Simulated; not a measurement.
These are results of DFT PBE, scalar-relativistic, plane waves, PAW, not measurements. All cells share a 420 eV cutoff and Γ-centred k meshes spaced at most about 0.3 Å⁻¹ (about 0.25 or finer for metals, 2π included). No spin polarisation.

These are static total energies at zero pressure.

Two relaxed structures of TaMo₂Au₂:

A. Space group P4/mbm (No. 127), tetragonal, a = 7.064 Å, c = 3.533 Å. Ta is surrounded by 4 Au at 2.75 Å, 8 Mo at 3.17 Å and 2 Ta at 3.53 Å; Mo has 6 Au at 2.67–2.76 Å, 4 Ta at 3.17 Å and 1 Mo at 3.31 Å; Au has 6 Mo at 2.67–2.76 Å, 1 Au at 2.67 Å and 2 Ta at 2.75 Å.

B. Space group I4/mmm (No. 139), tetragonal, a = 3.830 Å, c = 12.747 Å. Around Ta lie 8 Mo at 2.93 Å; Mo is surrounded by 1 Mo at 2.23 Å, 4 Au at 2.82 Å and 4 Ta at 2.93 Å; around Au lie 4 Au at 2.71 Å and 4 Mo at 2.82 Å.

Question: Which would you expect to be lower, and how large is the difference?

Answer: B is lower, by 35 meV/atom. A has space group P4/mbm (No. 127), 17.6 Å³/atom and no gap on its mesh; B has space group I4/mmm (No. 139), 18.7 Å³/atom and no gap. Counting all near atoms (those within 1.25 times the shortest distance at each site; a plus sign parts nearer from farther groups), A has Ta 4+8, Mo 6+5, Au 9 and B has Ta 8, Mo 1, Au 8. The lower one is the more open, so pressure narrows the difference. Even the lower one lies +0.48 eV/atom against the reference forms of the elements (uncorrected), so neither is stable at this level. Both come from invented guesses. The lowest form computed isn't among them: it has space group P-3m1 (No. 164), 17.5 Å³/atom and lies 260 meV/atom below the best shown.

Spin–orbit coupling, which can matter for Au and Ta, is left out. Cells relaxed within their symmetry can be saddle points. Some types were kept out of the candidates beforehand, so the set may lack a known form.
